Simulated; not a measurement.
Theory: DFT PBE, scalar-relativistic, plane waves, PAW. Settings: cutoff 420 eV, Γ-centred meshes spaced at most about 0.3 Å⁻¹, and about 0.25 Å⁻¹ or finer for metals (2π included), Gaussian smearing. No spin polarisation.

These are static total energies at zero pressure.

Two forms of GaP4 were relaxed alike.

A.

```yaml
crystal:
  lattice:
    - [5.10311, 0.00000, 0.00000]
    - [0.00000, 5.10311, 0.00000]
    - [0.00000, 0.00000, 5.10311]
  atoms:
    - { symbol: Ga, position: [0.00000, 0.00000, 0.00000] }
    - { symbol: P, position: [0.34514, 0.65487, 0.65487] }
    - { symbol: P, position: [0.65487, 0.34514, 0.65487] }
    - { symbol: P, position: [0.65487, 0.65487, 0.34514] }
    - { symbol: P, position: [0.34514, 0.34514, 0.34514] }
```

B.

```yaml
crystal:
  lattice:
    - [5.78056, 0.00000, 0.00000]
    - [0.00000, 5.78056, 0.00000]
    - [0.00000, 0.00000, 2.47524]
  atoms:
    - { symbol: Ga, position: [0.00000, 0.00000, 0.00000] }
    - { symbol: P, position: [0.79541, 0.50000, 0.00000] }
    - { symbol: P, position: [0.20459, 0.50000, 0.00000] }
    - { symbol: P, position: [0.50000, 0.79541, 0.00000] }
    - { symbol: P, position: [0.50000, 0.20459, 0.00000] }
```

Problem. Which would you expect to be lower, and how large is the difference?

Solution. B is lower, by 154 meV/atom. A has space group P-43m (No. 215), 26.6 Å³/atom and no gap on its mesh; B has space group P4/mmm (No. 123), 16.5 Å³/atom and no gap. Counting P atoms around Ga (those within 1.25 times the shortest such distance or 1.15 times the sum of covalent radii; the shortest distance is added where it is long for a bond), A has Ga 4 from 3.1 Å and B has Ga 8 from 3.1 Å. A holds P–P units of three or more atoms (shortest 2.24 Å); B holds P–P bonds in all directions (shortest 2.37 Å). The denser one is the lower, and pressure would at first widen the difference. Even the lower one lies +0.24 eV/atom against the reference forms of the elements (uncorrected), so neither is stable at this level. Both come from invented guesses. The lowest form computed isn't among them: it has space group Cmmm (No. 65), 17.7 Å³/atom and lies 40 meV/atom below the best shown.

In P-43m, P4/mmm an odd number of electrons in the primitive cell allows no gap without spin; a larger cell or a magnetic state could open one. Cells relaxed within their symmetry can be saddle points. Some structure types and database cells were kept out of the candidates from the start, so a known form may be missing.
